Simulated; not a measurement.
**BaBrF: reading a single point**

```
CELL_PARAMETERS angstrom
4.49572 0.00000 0.00000
0.00000 4.49572 0.00000
0.00000 0.00000 7.39222
ATOMIC_POSITIONS crystal
Ba 0.25000 0.25000 0.20490
Ba 0.75000 0.75000 0.79510
F 0.75000 0.25000 0.00000
F 0.25000 0.75000 0.00000
Br 0.25000 0.25000 0.64720
Br 0.75000 0.75000 0.35280
```

Method: PBEsol, no spin polarisation; PAW, plane waves to 420 eV, 6×6×4 Γ-centred mesh, fermi-dirac occupations (width 0.1 eV), atoms fixed.

Task: Is there a gap, and of what kind?

Result: The gap is 4.56 eV, direct at the points sampled.

Task: What does the stress say?

Result: The pressure is -1.3 GPa (compression positive), so with the atoms held at these fractions the cell would first shrink.

Task: Describe some of the short contacts.

Result: Ba–F at 2.71 Å: least valence density 0.19 e/Å³ and ELF 0.08 there, a closed-shell (ionic or weak) contact. F–F at 3.18 Å: least valence density 0.04 e/Å³ and ELF 0.02 there, a closed-shell (ionic or weak) contact. Br–Ba at 3.27 Å: least valence density 0.14 e/Å³ and ELF 0.12 there, a closed-shell (ionic or weak) contact. These are pseudo-fields; inside the PAW spheres they differ from the all-electron ones.

Task: How is the charge shared?

Result: Bader charges in e: Ba +1.59, Br -0.75, F -0.84. In the mean Ba gives up most and F takes most.

Task: Where is the largest force?

Result: The largest is on Ba1 (and as large on other atoms): 0.75 eV/Å, components (0.00, 0.00, -0.75). It makes 56° with the line to a nearest neighbour, F3 at 2.71 Å.

Origin: a known structure type with other elements, at an estimated volume, so it need not be a known compound.

Timing: the run behind this (6 atoms in its input) took 44 s (wall time) on one thread (processor not recorded). The program was a development build.
